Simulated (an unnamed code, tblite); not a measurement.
BiSCl: GFN1-xTB, run from Python

These are simulated results from tblite 0.8.0, not measurements. The cell was built from a prototype and was relaxed with r2SCAN in plane waves (unnamed code). It may be hypothetical. It is a single sheet, repeated along a and b, with vacuum along c. All runs are without spin polarisation.

In-plane lattice: a = 3.916 Å, b = 3.916 Å, γ = 120.0°; thickness between the outer nuclei 3.44 Å. Bi has 3 S at 2.73 Å and 3 Cl at 2.96 Å; S has 3 Bi at 2.73 Å; Cl has 3 Bi at 2.96 Å.

tblite solves periodic systems at the zone centre alone, so the script builds a cluster of 3×3×1 conventional cells (27 atoms), which folds in a coarse mesh of k points.

Input script:

```python
import json
from ase import Atoms
from ase.build import make_supercell
from ase.units import Bohr, GPa, Hartree
from tblite.interface import Calculator

atoms = Atoms(['Bi', 'S', 'Cl'],
              cell=[[3.916196, -0.0, 0.0], [-1.958098, 3.391525, -0.0], [0.0, -0.0, 30.270804]],
              scaled_positions=[[0.333333, 0.666667, 0.30147], [0.666667, 0.333333, 0.352142], [0.666667, 0.333333, 0.238337]],
              pbc=True)
cluster = make_supercell(atoms, [[3, 0, 0], [0, 3, 0], [0, 0, 1]])
calc = Calculator('GFN1-xTB', cluster.numbers, cluster.positions / Bohr, lattice=cluster.cell[:] / Bohr, periodic=cluster.pbc)
calc.set('temperature', 0.02 / Hartree)
calc.set('max-iter', 150)
res = calc.singlepoint()
levels = res.get('orbital-energies') * Hartree
nv = round(res.get('orbital-occupations').sum() / 2)
cells = len(cluster) // len(atoms)
out = {'energy_per_cell': res.get('energy') * Hartree / cells, 'homo': levels[nv - 1], 'lumo': levels[nv],
       'stress': (-res.get('virial') * Hartree / cluster.get_volume() / GPa).tolist(), 'charges': res.get('charges')[:len(atoms)].tolist(), 'electrons': 2 * nv / cells}
json.dump(out, open('results.json', 'w'))
for key, value in out.items():
    print(key, value)
```

Command: `python run.py`.

What it printed:

```
------------------------------------------------------------
  cycle        total energy    energy error   density error
------------------------------------------------------------
      1     -87.97847456167  -8.7873567E+01   1.0196597E+00
      2     -79.00435613339   8.9741184E+00   9.7706120E-01
      3     -89.80697097745  -1.0802615E+01   5.9696188E-01
      4     -92.27114593998  -2.4641750E+00   1.8622395E-01
      5     -92.50522381559  -2.3407788E-01   7.4759299E-02
      6     -92.52385674620  -1.8632931E-02   5.2253701E-02
      7     -92.54627296321  -2.2416217E-02   9.1815048E-03
      8     -92.54705673591  -7.8377270E-04   9.2025112E-04
      9     -92.54706563415  -8.8982414E-06   3.1725966E-04
     10     -92.54706632974  -6.9558816E-07   2.4029338E-04
     11     -92.54706676279  -4.3305597E-07   7.3841672E-05
     12     -92.54706681323  -5.0436711E-08   1.5234493E-06
------------------------------------------------------------

energy_per_cell -279.8148844975278
homo -12.387815617318346
lumo -9.250893514625497
stress [[-1.3438511876017072, -3.141700533544551e-07, -7.98420686929082e-06], [-3.1417005336389615e-07, -1.3438512198324553, 4.691322605596058e-06], [-7.98420686930657e-06, 4.6913226056132426e-06, -1.6218397889070941]]
charges [0.8567091449163815, -0.37457848181198033, -0.4821304741570488]
electrons 18.0
```

The cycle table is in hartree for the whole cluster, and the lines after it are in eV (the energy for one cell). The printed stress is in GPa and positive in compression, and the pressure is its mean diagonal, here averaged over the vacuum too.

GFN1-xTB gives a gap of 3.14 eV. On the same cell, plane-wave PBE (unnamed code, 12×12×1 k points and the special points) gives a gap of 2.29 eV and r2SCAN a gap of 2.54 eV; on shared hosts these took about 25 and 60 core-seconds on the 3-atom cell. Spin-orbit coupling, left out in all these runs, can cut or reorder the gap by tenths of an eV, up to about 1 eV with Pb or Bi. xTB was fitted to molecules, so gaps, charges and pressures of solids can be far off, and the gap also depends on the size of the cluster.

xTB was fitted mostly to molecules, and a small cluster samples few k points, so gaps, pressures and kinks along a curve can be far from a solid's.

Spin-orbit coupling is left out; in compounds of Pb, Bi, Tl or Hg it can lower a gap by up to about 1 eV, split its edges or invert the bands.
